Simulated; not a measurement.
Level of theory: DFT PBE, scalar-relativistic, plane waves, PAW. Several structures of Bi2TeO3 were relaxed, and the powder pattern of one of them was computed from 10° to 70° in 2θ (λ = 1.5406 Å; lines under 1 % are left out).

Cu Kα1 powder pattern (kinematic, no thermal factors).
2θ (°) (relative intensity): 10.16 (15), 25.31 (6), 27.34 (100), 30.81 (48), 32.73 (60), 36.10 (19), 37.60 (49), 40.28 (4), 41.82 (29), 48.17 (15), 49.23 (25), 51.97 (24), 53.10 (1), 56.15 (15), 58.66 (1), 59.21 (14), 59.71 (25), 61.65 (27), 62.79 (20), 64.19 (5), 65.42 (7), 67.74 (2)

Task: Which structure gives it?
A.

```cif
data_structure
_symmetry_space_group_name_H-M 'P-62m'
_symmetry_Int_Tables_number 189
_cell_length_a 6.5135
_cell_length_b 6.5135
_cell_length_c 8.6900
_cell_angle_alpha 90.000
_cell_angle_beta 90.000
_cell_angle_gamma 120.000
_cell_volume 319.29
loop_
_atom_site_label
_atom_site_type_symbol
_atom_site_symmetry_multiplicity
_atom_site_Wyckoff_symbol
_atom_site_fract_x
_atom_site_fract_y
_atom_site_fract_z
_atom_site_occupancy
Bi1 Bi 2 e 0.00000 0.00000 0.16331 1
Te1 Te 1 b 0.00000 0.00000 0.50000 1
O1 O 3 f 0.24284 0.00000 0.00000 1
```

B.

```cif
data_structure
_symmetry_space_group_name_H-M 'P-4m2'
_symmetry_Int_Tables_number 115
_cell_length_a 3.5161
_cell_length_b 3.5161
_cell_length_c 8.6984
_cell_angle_alpha 90.000
_cell_angle_beta 90.000
_cell_angle_gamma 90.000
_cell_volume 107.54
loop_
_atom_site_label
_atom_site_type_symbol
_atom_site_symmetry_multiplicity
_atom_site_Wyckoff_symbol
_atom_site_fract_x
_atom_site_fract_y
_atom_site_fract_z
_atom_site_occupancy
Bi1 Bi 2 g 0.00000 0.50000 0.66618 1
Te1 Te 1 a 0.00000 0.00000 0.00000 1
O1 O 1 b 0.50000 0.50000 0.00000 1
O2 O 2 g 0.00000 0.50000 0.39929 1
```

C.

```cif
data_structure
_symmetry_space_group_name_H-M 'P6/mmm'
_symmetry_Int_Tables_number 191
_cell_length_a 6.2798
_cell_length_b 6.2798
_cell_length_c 3.2281
_cell_angle_alpha 90.000
_cell_angle_beta 90.000
_cell_angle_gamma 120.000
_cell_volume 110.25
loop_
_atom_site_label
_atom_site_type_symbol
_atom_site_symmetry_multiplicity
_atom_site_Wyckoff_symbol
_atom_site_fract_x
_atom_site_fract_y
_atom_site_fract_z
_atom_site_occupancy
Bi1 Bi 2 c 0.33333 0.66667 0.00000 1
Te1 Te 1 a 0.00000 0.00000 0.00000 1
O1 O 3 g 0.50000 0.00000 0.50000 1
```

Result: B. Its strongest line, at 2θ = 27.34°, has d = λ/(2 sin θ) = 3.260 Å and is the (1 0 1) reflection of the conventional P-4m2 cell with a = 3.516 Å, c = 8.698 Å. The others have their strongest lines at 15.7° (A); 28.4° (C).

The cells needn't be stable.
